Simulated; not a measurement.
A surface is cut from this relaxed crystal of LaB6:

```
La B
1.0
     4.15475    0.00000    0.00000
     0.00000    4.15475    0.00000
     0.00000    0.00000    4.15475
La B
1 6
Direct
  0.00000 0.00000 0.00000
  0.19984 0.50000 0.50000
  0.80016 0.50000 0.50000
  0.50000 0.50000 0.19984
  0.50000 0.50000 0.80016
  0.50000 0.19984 0.50000
  0.50000 0.80016 0.50000
```

Miller indices refer to the conventional cell of Pm-3m (No. 221), a = 4.155 Å, b = 4.155 Å, c = 4.155 Å, α = 90.00°, β = 90.00°, γ = 90.00°.

The (110) slab of 10 planes, 8.8 Å thick with 15 Å of vacuum as cut; outer planes LaB2 (top) and LaB2 (bottom).

Method: DFT PBE, scalar-relativistic, plane waves, PAW. Settings: cutoff 420 eV, Γ-centred mesh 8×6×1 on the computed 24-atom cell, Gaussian smearing of 0.10 eV; no spin polarisation. A dipole correction removes the field between periodic images along c.

The slab isn't stoichiometric (LaB5), so its surface energy depends on the chemical potentials; it is given with the excess atoms taken from the elements' standard states. The work function is left out: read from the slab's Fermi level and from the bulk's it differs by over 0.3 eV, so the slab is too thin for it.

With the atoms at the bulk's places:

```yaml
Surface_energy_in_the_limit_rich_in_the_excess_atoms'_elements: 1.83 J/m²
```

(1) What changes when all atoms relax?

Slabs this thin can still miss converged surface energies by a few hundredths of a J/m² and work functions by about a tenth of an eV. Other terminations of this plane can be more stable.

Spin-orbit coupling is left out, which matters for the bands of heavy elements.

## Answers

(1) The energy falls by 0.388 J/m² a face, and the largest move is 0.27 Å.

```yaml
Surface_energy_in_the_limit_rich_in_the_excess_atoms'_elements: 1.44 J/m²
```

| plane (bottom to top) | atoms | spacing to next, bulk (Å) | relaxed (Å) | change (%) | rumpling (Å) |
| --- | --- | --- | --- | --- | --- |
| 1 | LaB2 | 0.882 | 0.598 | -32.2 | 0.144 |
| 2 | B2 | 1.174 | 1.274 | +8.5 | 0.000 |
| 3 | B2 | 0.882 | 0.881 | -0.1 | 0.000 |
| 4 | LaB2 | 0.882 | 0.892 | +1.2 | 0.024 |
| 5 | B2 | 1.174 | 1.179 | +0.4 | 0.000 |
| 6 | B2 | 0.882 | 0.892 | +1.2 | 0.000 |
| 7 | LaB2 | 0.882 | 0.881 | -0.1 | 0.024 |
| 8 | B2 | 1.174 | 1.274 | +8.5 | 0.000 |
| 9 | B2 | 0.882 | 0.598 | -32.2 | 0.000 |
| 10 | LaB2 |  |  |  | 0.144 |

The top two spacings change in opposite senses (-32.2 and +8.5 %). The top plane, flat in the bulk, buckles with B 0.14 Å above La.

Relaxation is concentrated in the outermost layers: the first spacing shrinks by 32.2 %, the second widens by 8.5 %, and deeper ones change by at most 1.2 %. The cut passes through the B6 octahedra rather than between them, so the surface keeps four-atom fragments whose covalent cage bonding is broken. Drawing the outer LaB2 plane towards the B2 plane beneath probably strengthens the remaining bonds within these fragments, while the widened second gap, spanned by bonds between octahedra, suggests that those links weaken in return. La, having lost part of its boron cage, sinks below the surface boron, as expected for an electropositive cation drawn towards the negatively charged boron framework.

Relative to LaB6 the slab has excess La, so 1.44 J/m² is the most favourable value for this relaxed termination, and it rises as conditions become richer in boron. Because LaB4 lies between La metal and LaB6, equilibrium with elemental La is not accessible to the stable hexaboride, and the surface energy under real equilibrium conditions should be higher.

Wall time of the runs, where recorded: PBE cell relaxation (7 atoms), 4.5 s; PBE single point (2 runs, 7 to 24 atoms), 2.1 to 26 s each; PBE relaxation (24 atoms), 2.5 min. They ran on 4 threads of Intel Xeon Platinum 8488C (Sapphire Rapids). Launch command: `dft run input.yaml --threads 4 --pin off --max-ram 10240MiB --backend cpu --events-out ev --progress --plain --runs-dir out`. Each time covers all that its run computed. The hosts were shared, so the times are rough. The program was a development build.
